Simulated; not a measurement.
Relaxed sheet of AlN (a trial structure of the honeycomb type), cell area A = 8.438 Å²:

```xyz
2
Lattice="3.1214 0.0000 0.0000 -1.5607 2.7032 0.0000 0.0000 0.0000 28.0000" Properties=species:S:1:pos:R:3 pbc="T T F"
Al    0.0000    1.8022   14.0000
N     1.5607    0.9011   14.0000
```

Level of theory: DFT PBE+D3(BJ), scalar-relativistic, plane waves, PAW. Plane waves to 420 eV, a k mesh through Γ of 9×9×1 on the computed 2-atom cell and Gaussian smearing (0.02 eV); no spin polarisation. No periodic images along c.

Under biaxial strain, atoms relaxed, stress positive in compression; ΔE is the free energy at this smearing, of which the stress is the derivative:

```
strain (%)  σxx (N/m)  σyy (N/m)  ΔE (meV/cell) thickness (Å)
        -2      4.657      4.657          46.73          0.000
        +2     -3.769     -3.769          41.68          0.000
```

**Question.** Which in-plane elastic constants follow from the stresses?

**Answer.** With εxx = εyy = ε the tension along x is (C11 + C12)ε. The central difference gives C11 + C12 = (4.657 − (-3.769))/0.04 = 210.7 N/m and C22 + C12 = 210.7 N/m. The layer modulus for a change of area, (C11 + C22 + 2C12)/4, is 105.3 N/m.

**Question.** Do the energies agree?

**Answer.** The second difference [ΔE(−ε) + ΔE(+ε)]/(A·ε²) = (46.73 + 41.68) meV/(8.438 Å² × 0.0004) × 16.02 N/m per eV/Å² = 419.6 N/m should equal C11 + C22 + 2C12 = 421.3 N/m; they differ by 0.4 %, so the two routes agree. The stress in compression and in tension differ in size because of the third-order constants.

**Question.** The gap on the k mesh is 3.085 eV at −2 %, 2.921 eV unstrained and 2.729 eV at +2 %. What is its slope?

**Answer.** On the stretched side -96 meV a percent, on the compressed side -82 meV a percent.

The sheet resists compression more strongly than stretching, as expected of an anharmonic bond: Pauli repulsion rises steeply as Al and N approach, while the attraction weakens gradually as they separate. Since the layer stays flat, biaxial strain must change the bond lengths and can't be taken up by buckling.

The gap narrows steadily from compression to tension, from 3.085 to 2.729 eV. In this polar lattice the valence edge is mainly N 2p, while the conduction edge has cation and anion s character with an antibonding component. Longer bonds weaken that antibonding interaction and reduce the electrostatic offset between the sublattices, which probably lowers the conduction edge relative to the valence edge. The absolute gaps are likely too small, as is usual for a semilocal functional, though the direction of the shift should be more reliable.

Equal biaxial strain can't separate C11 from C12, and zero thickness under compression may merely preserve the symmetry of a flat starting structure, so neither shear stiffness nor resistance to buckling is established.

Wall time of the runs with 2 atoms in the input, where recorded: PBE+D3(BJ) cell relaxation, 5.9 s on one thread of Intel Xeon 6975P-C (Granite Rapids); PBE+D3(BJ) relaxation (5 runs), 6.4 to 7.8 s each on one thread (processor not recorded). Each time covers all that its run computed. Some hosts were shared, and the program was a development build.
